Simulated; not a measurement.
The calculation used DFT PBE, scalar-relativistic, plane waves, PAW. All cells share a 420 eV cutoff and Γ-centred k meshes spaced at most about 0.3 Å⁻¹ (about 0.25 or finer for metals, 2π included). No spin polarisation.

Each guess is relaxed in cell and atoms at zero pressure, on a coarse mesh first where it starts far from rest and then on a converged one. The steps can't lower the symmetry of the start, but it can rise. Energies are static (0 K, no zero-point motion).

Two unrelaxed guesses for Sc2GaSbAs2:

A.

```yaml
crystal:
  lattice:
    - [6.67678, 0.00000, 0.00000]
    - [0.00000, 6.67678, 0.00000]
    - [0.00000, 0.00000, 5.77989]
  atoms:
    - { symbol: Sc, position: [0.00000, 0.50000, 0.00000] }
    - { symbol: Sc, position: [0.50000, 0.00000, 0.00000] }
    - { symbol: Ga, position: [0.00000, 0.00000, 0.50000] }
    - { symbol: Sb, position: [0.50000, 0.50000, 0.50000] }
    - { symbol: As, position: [0.00000, 0.00000, 0.33514] }
    - { symbol: As, position: [0.00000, 0.00000, 0.66486] }
```

B.

```yaml
crystal:
  lattice:
    - [-2.16124, 2.16124, 6.06358]
    - [2.16124, -2.16124, 6.06358]
    - [2.16124, 2.16124, -6.06358]
  atoms:
    - { symbol: Sc, position: [0.75000, 0.25000, 0.50000] }
    - { symbol: Sc, position: [0.25000, 0.75000, 0.50000] }
    - { symbol: Ga, position: [0.00000, 0.00000, 0.00000] }
    - { symbol: Sb, position: [0.50000, 0.50000, 0.00000] }
    - { symbol: As, position: [0.35303, 0.35303, 0.00000] }
    - { symbol: As, position: [0.64697, 0.64697, 0.00000] }
```

Task: Do they relax into the same structure? If not, which is lower?

Result: No. B ends lower, by 0.35 eV/atom. A: P4/mmm at 42.9 Å³/atom → P4/mmm at 26.6 Å³/atom; B: I4/mmm at 18.9 Å³/atom → I4/mmm at 25.7 Å³/atom. Counting As or Sb atoms around Ga and Sc (for each partner element, those within 1.25 times its shortest distance or 1.15 times the sum of covalent radii, where it is the nearest in units of that sum or under 1.3; a plus sign parts groups by distance over the sum of covalent radii), the end of A has Sc 4, Ga 2+4 and the end of B has Sc 4+4, Ga 2. End of A. Conventional cell: a = 4.436 Å, c = 8.117 Å. Sc is surrounded by 4 As at 2.71 Å and 4 Sc at 3.14 Å; Ga is surrounded by 2 As at 2.49 Å and 4 Sb at 3.14 Å; Sb has 4 Ga at 3.14 Å; As is surrounded by 1 Ga at 2.49 Å, 4 Sc at 2.71 Å and 1 As at 3.13 Å. End of B. Conventional cell: a = 5.252 Å, c = 11.173 Å. Sc is surrounded by 4 As at 2.64 Å, 4 Sc at 3.71 Å, 4 Ga at 3.83 Å and 4 Sb at 3.83 Å; around Ga lie 2 As at 2.52 Å; Sb is surrounded by 2 As at 3.06 Å; around As lie 1 Ga at 2.52 Å, 4 Sc at 2.64 Å and 1 Sb at 3.06 Å.

Ends held by symmetry can be saddle points. Neither end is the lowest form computed: that has space group P-4m2 (No. 115) and lies 208 meV/atom below the better end. These runs have no spin–orbit coupling, which can matter for Sb. Some structure types and database cells were kept out of the candidates from the start, so a known form may be missing.
